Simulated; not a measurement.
**Charge transition levels of Zr started on an Al site next to H started in the widest void in wurtzite AlN**

Supercell of 97 atoms (a = 9.341 Å, b = 10.787 Å, c = 9.967 Å, α = 90.00°, β = 90.00°, γ = 90.00°), the single k point (¼, ¼, ¼) without its symmetry partners, the program with PAW and plane waves, without spin–orbit coupling. Each charge state was relaxed with PBEsol; other functionals are single points on PBEsol atoms; where several starts ran, each row takes the lowest. The valence top and gap of the host come from its small cell on a dense mesh, with the band extrema sought between the mesh points, lined up by the mean potential. Energies hold the monopole and alignment terms (assumed dielectric constant 8.5) and put the Fermi level at the host's valence top.

PBEsol (host gap 4.09 eV):

| charge | energy less that of q = +1 (eV) | moment (μB) | nearest atoms to the placed atom or the middle of the vacant sites (Å) |
| --- | --- | --- | --- |
| +1 | 0.000 | 1.0 | N 2.04, N 2.05, N 2.05, N 2.08 |
| 0 | 0.932 | 0 (no spin) | H 2.00, N 2.06, N 2.06, N 2.07 |

Question: Where do the PBEsol transition levels lie? A level (q/q′) is [E(q′) − E(q)]/(q − q′).

Answer: Among the charges computed, from the valence top: (+1/0) at 0.93 eV.

HSE06 (host gap 5.54 eV):

```csv
charge,energy less that of q = +1 (eV),moment (μB),nearest atoms to the placed atom or the middle of the vacant sites (Å)
+1,0.000,1.0,"N 2.04, N 2.05, N 2.05, N 2.08"
0,1.591,0 (no spin),"H 2.00, N 2.06, N 2.06, N 2.07"
```

Question: Where do the HSE06 transition levels lie? A level (q/q′) is [E(q′) − E(q)]/(q − q′).

Answer: Among the charges computed, from the valence top: (+1/0) at 1.59 eV.

Question: By HSE06 the formation energies against the elements at the valence top are 0.97 eV (q = +1), 2.57 eV (q = 0). Which of these states is stable with the Fermi level 4.16 eV above the valence top?

Answer: E(q) + q·E_F gives 5.13 eV (q = +1), 2.57 eV (q = 0), so q = 0 (charges beyond the list could lie lower).

Each state relaxed from few starts and may have missed a lower structure; the structure can change with the charge, also beyond the atoms listed.

Both functionals put the (+1/0) level low in the gap, so the neutral state is favoured over the singly positive one across most of the Fermi-level range. The likely reason is charge transfer to hydrogen. Zr on an Al site has one valence electron more than the host needs, and hydrogen can take it up to form hydride beside Zr(IV). The H neighbour at 2.00 Å in the neutral state fits such a Zr–H bond, and a filled, hydride-like level stabilised by the cation would naturally lie well below the Zr 4d states. In this configuration hydrogen would thus passivate the Zr donor rather than add a second loosely bound electron. The higher level in HSE06 probably reflects, in large part, a lowered host valence top. The moment of the positive state shows an unpaired electron but not whether it sits on H or Zr. Since hydrogen in nitrides often favours paired electrons, a doubly positive state with a proton bound to nitrogen could pre-empt the singly positive one, turning the thermodynamic transition into a two-electron step.

Wall time of the runs, where recorded: PBEsol single point (4 runs), 0.7 to 31 s each on 2 to 8 threads, plus one NVIDIA GB300 GPU for one of the runs; HSE06 single point (7 runs), 2.8 s to 12 min each on 2 to 8 threads, plus one NVIDIA GB300 GPU for 2 of the runs; PBEsol relaxation (2 runs, 97 atoms), 1.8 to 2.2 min each on 7 threads. They ran on 2 to 8 threads of Arm Neoverse V2 (where recorded), plus one NVIDIA GB300 GPU for 3 of the runs. The times give a sense of scale, and aren't a controlled comparison. Some machines were shared with other jobs. The program was a development build.
